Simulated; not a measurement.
# Trial structures of HfBi3O: starts and ends

Computed with DFT PBE, scalar-relativistic, plane waves, PAW. Settings: cutoff 420 eV, Γ-centred meshes spaced at most about 0.3 Å⁻¹, and about 0.25 Å⁻¹ or finer for metals (2π included), Gaussian smearing. No spin polarisation in the final relaxations.

Each guess was relaxed in cell and atoms at zero pressure, within the symmetry of its start. Temperature and zero-point effects are left out. Coordination counts Bi or Hf atoms around O (for each partner element, those within 1.25 times its shortest distance or 1.15 times the sum of covalent radii, where it is the nearest in units of that sum or under 1.3; the shortest distance is added where it exceeds 1.18 times the sum of covalent radii).

| guess | made from | start group | V start (Å³/atom) | end group | V end (Å³/atom) | coordination at the end | gap on mesh (eV) | E over the lowest end (meV/atom) |
| --- | --- | --- | --- | --- | --- | --- | --- | --- |
| 1 | BaTiO3 type | P4mm | 20.0 | P4/mmm | 35.0 | O 4 from 2.8 Å | 0 | 932 |
| 2 | random cell | P6/mmm | 26.9 | ? | ? | ? | ? | ? |
| 3 | Pr3InO type | Pm-3m | 24.8 | Pm-3m (antiperovskite) | 23.8 | O 6 | 0 | 592 |
| 4 | random cell | P6/mmm | 29.8 | P6/mmm | 29.4 | O 2 | 0 | 0 |
| 5 | RbCuBr3 type | Pm-3m | 20.9 | Pm-3m (antiperovskite) | 34.3 | O 12 from 3.9 Å | 0 | 1419 |

Guess 2 as it starts:

Space group P6/mmm (No. 191). a = 4.676 Å, b = 4.676 Å, c = 7.092 Å, α = 90.00°, β = 90.00°, γ = 120.00°
```csv
atom,site,symmetry,x,y,z
Hf,1a,6/mmm,0.0000,0.0000,0.0000
Bi,3g,mmm,0.5000,0.0000,0.5000
O,1b,6/mmm,0.0000,0.0000,0.5000
```

Q: Predict the end of this guess and its energy over the lowest end.

A: It ends in space group P6/mmm (No. 191), with a = 6.531 Å, c = 3.868 Å, 28.6 Å³/atom and no gap; its coordination is O 2. It lies 232 meV/atom over the lowest end, above guess 4 and below guess 3. Counting Bi or Hf atoms around O, this end and the lowest (guess 4) both have O 2.

Space group P6/mmm (No. 191). a = 6.531 Å, b = 6.531 Å, c = 3.868 Å, α = 90.00°, β = 90.00°, γ = 120.00°
| atom | site | symmetry | x | y | z |
| --- | --- | --- | --- | --- | --- |
| Hf | 1a | 6/mmm | 0.0000 | 0.0000 | 0.0000 |
| Bi | 3g | mmm | 0.5000 | 0.0000 | 0.5000 |
| O | 1b | 6/mmm | 0.0000 | 0.0000 | 0.5000 |

Energies over the elements count from the elements' standard structures at the same level (O₂ as a molecule), with no fitted energy shifts.

Q: Is the lowest end bound against the elements?

A: Yes: its formation energy is −0.67 eV/atom. A negative formation energy is needed for stability but isn't enough: competing phases decide.

These runs have no spin–orbit coupling, which can matter for Bi and Hf. A magnetic state wasn't ruled out in cells without spin, among them P6/mmm at 29.4 Å³/atom, P6/mmm at 28.6 Å³/atom, Pm-3m at 23.8 Å³/atom, Pm-3m at 34.3 Å³/atom. Cells relaxed within their symmetry can be saddle points. A lower structure may well exist outside this small set. Some types were kept out of the candidates beforehand, so the set may lack a known form.

Run times: 5 of the runs behind this (PBE cell relaxation; inputs of 5 atoms) took 64 s to 3.2 min of wall time each (median 90 s), on one thread of Arm Neoverse V2. Launch command: `dft run input.yaml --threads 1 --pin off --max-ram 2560MiB --backend cpu --events-out ev --progress --plain --runs-dir out`. The hosts were shared with other jobs. The program was a development build.
